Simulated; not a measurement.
## CeIr2, relaxation

Launch command:

```bash
dft run input.yaml --threads 1 --pin off --max-ram 2560MiB --backend cpu --events-out ev --progress --plain --runs-dir out
```

input.yaml:

```yaml
crystal:
  lattice:
    - [0.0, 3.942228, 3.942228]
    - [3.942228, 0.0, 3.942228]
    - [3.942228, 3.942228, 0.0]
  atoms:
    - { symbol: Ir, position: [0.625, 0.625, 0.625] }
    - { symbol: Ir, position: [0.125, 0.625, 0.625] }
    - { symbol: Ir, position: [0.625, 0.625, 0.125] }
    - { symbol: Ir, position: [0.625, 0.125, 0.625] }
    - { symbol: Ce, position: [0.0, 0.0, 0.0] }
    - { symbol: Ce, position: [0.25, 0.25, 0.25] }
  symmetry: { tolerance: 0.0003 }
kpoints:
  mp_grid: { grid: [4, 4, 4], shift: [0, 0, 0] }
magnetization:
  spin_polarized: true
  spin_orbit: true
scf:
  occupations: { method: fermi_dirac, width: 0.1346 }
  max_iter: 75
hamiltonian:
  pseudopotentials: { kind: nc }
  xc: r2scan
basis:
  ecutwfc: 500
output:
  forces: true
  stress: true
  eigenvalues: true
relax:
  max_steps: 40
  cell: {}
```

Origin of the cell: a known structure type with other elements, at an estimated volume, so it need not be a known compound.

Output:

```
Error: 2 input errors — fix all and re-run
  1. inconsistent input (magnetization.spin_orbit, magnetization.noncollinear): true requires noncollinear: true — spin–orbit coupling acts on 2-spinor wavefunctions; set both flags
  2. inconsistent input (magnetization.spin_orbit, hamiltonian.pseudopotentials.kind): true requires a fully-relativistic hamiltonian.pseudopotentials.kind (nc_fr or paw_fr), or kind: all_electron without datasets and paw, which then solves Dirac's equation on LAPW. paw_fr resolves this project's PAW files (source: dft) by j as it reads them
```

Task: What went wrong?

Result: It holds spin-orbit coupling on scalar files: `magnetization` typed as { spin_polarized: true, spin_orbit: true }; `hamiltonian.pseudopotentials` typed as { kind: nc }. The program refused the input.

Run time: the run behind this (6 atoms in its input) lasted 0.02 s of wall time on one thread (processor not recorded). The program was a development build.
